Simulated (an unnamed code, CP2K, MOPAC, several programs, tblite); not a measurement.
## What each method gives for ZnCSb₂ (ordering on zincblende)

ZnCSb₂, ordered on the zincblende lattice (Pmn2_1) with 8 atoms a cell, relaxed with r2SCAN in the unnamed code, was computed with several methods. The symmetry is Pmn2_1 (No. 31, orthorhombic); a = 3.941 Å, b = 8.008 Å, c = 5.455 Å in the conventional setting, 21.52 Å³ an atom. Zn has 4 Sb at 2.56–2.63 Å; Sb has 1 C at 2.23 Å and 3 Zn at 2.56–2.59 Å; C has 4 Sb at 2.21–2.32 Å; Sb has 3 C at 2.21–2.32 Å and 1 Zn at 2.63 Å. The cell comes from a prototype generator: it can be a known phase or a hypothetical one. Spin polarisation is off.

```cif
data_structure
_symmetry_space_group_name_H-M 'Pmn2_1'
_symmetry_Int_Tables_number 31
_cell_length_a 3.9412
_cell_length_b 8.0081
_cell_length_c 5.4553
_cell_angle_alpha 90.000
_cell_angle_beta 90.000
_cell_angle_gamma 90.000
_cell_volume 172.18
loop_
_atom_site_label
_atom_site_type_symbol
_atom_site_symmetry_multiplicity
_atom_site_Wyckoff_symbol
_atom_site_fract_x
_atom_site_fract_y
_atom_site_fract_z
_atom_site_occupancy
Zn1 Zn 2 a 0.00000 0.63038 0.99691 1
Sb1 Sb 2 a 0.50000 0.66141 0.70216 1
C1 C 2 a 0.00000 0.09269 0.01220 1
Sb2 Sb 2 a 0.50000 0.10854 0.78872 1
```

Gaps and times are for a single point on this cell; volume and bulk modulus come from each method's own relaxation or energy curve at fixed shape, which is too stiff where a cell has free coordinates or axes. Times are rough, from shared hosts (Arm Neoverse V2), and each method has its own mesh and cell size. A double dagger marks a value from a curve with shape and coordinates held. PM7 (MOPAC): levels, charges or heat of formation failed a check of plausibility, so no values are given. PM6 (MOPAC), PM7 (MOPAC), GFN1-xTB (tblite) treat a cluster of cells at its zone centre, which samples few k points: where these miss a band edge, the gap comes out too large for that reason alone. Gaps from k meshes are read at a limited set of points (mesh, symmetry points, PBE's band edges), so each method's own least gap may be somewhat smaller. xTB and the PM methods were fitted mostly to molecules, and can miss a solid's gap by electronvolts. Minimal bases can be far off for gaps. d marks a direct gap, i an indirect one (no mark: not told apart), a dash a value that wasn't computed or didn't pass its checks.

| method | kind | gap (eV) | own volume (Å³/atom) | bulk modulus (GPa) | atoms computed | processor time |
| --- | --- | --- | --- | --- | --- | --- |
| GFN1-xTB (tblite) | tight binding | 0 | 21.49‡ | 78‡ | 48 | – |
| PM7 (MOPAC) | semi-empirical | – | – | – | 48 | – |
| light PBE (260 eV, its own mesh) | light plane-wave | overlap 0.29 | – | – | 8 | 6.8 s |
| PM6 (MOPAC) | semi-empirical | 4.27 | – | – | 48 | – |
| PBE/SZV (CP2K) | small basis | overlap 0.17 | 22.80‡ | 75‡ | 8 | – |
| PBE/DZVP (CP2K) | small basis | overlap 0.65 | 22.50‡ | 68‡ | 8 | – |
| PBE | semilocal | overlap 0.59 | 22.14 | 67‡ | 8 | 67 s |
| r2SCAN | semilocal | overlap 0.67 | 21.52 | 76‡ | 8 | 120 s |

Volumes against r2SCAN's: PBE +2.9 %.

Runs without a result: GFN2-xTB (tblite) (single point).

With PBE and r2SCAN the bands overlap or touch, or nearly. Semilocal functionals can close a real gap, so this doesn't show a metal; small gaps of other methods may in turn close between the points read or with spin-orbit coupling, and the solid may be a semimetal.

No spin-orbit coupling is included; it can move band edges with weight on the heavy atoms by tenths of an eV.
